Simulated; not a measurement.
Input and command of a plane-wave DFT calculation:

```yaml
crystal:
  lattice:
    - [4.0240768169, 0.0, 0.0]
    - [-2.0120384085, 3.4849527502, 0.0]
    - [0.0, 0.0, 28.0]
  atoms:
    - { symbol: Ga, position: [0.3333333333, 0.6666666667, 0.5104799042] }
    - { symbol: As, position: [0.6666666667, 0.3333333333, 0.4895200958] }
  periodic: [true, true, false]
basis:
  ecutwfc: 420
kpoints:
  mp_grid: { grid: [12, 12, 1] }
  band_path:
    path:
      - [0, 0, 0]
      - [0.5, 0, 0]
      - [0.3333333333333, 0.3333333333333, 0]
      - [0, 0, 0]
    npoints: 8
hamiltonian:
  xc: pbe
  dispersion: d3bj
scf:
  occupations: { method: gaussian, width: 0.02 }
output:
  forces: true
  stress: true
  eigenvalues: true
  write_density: true
  write_potential: true
  elf: true
  volumetric_format: npy
efield:
  axis: 3
  amplitude: 0.35
```

```bash
dft run input.yaml --threads 1 --pin off --max-ram 2560MiB --backend cpu --events-out ev --progress --plain --runs-dir out
```

Processor: AMD EPYC 7R43 64-Core Processor (Zen 3), 1 thread, on a host shared with other jobs.

Problem. How long does it run, and how much memory does it take?

Solution. About 21 s on 1 thread of AMD EPYC 7R43 64-Core Processor (Zen 3), on a shared host, peak memory 0.55 GiB. It solves 18 bands at 19 k points (the mesh reduced by the symmetry that the task leaves, which can be less than the crystal's) with about 7701 plane waves, in 9 SCF iterations.
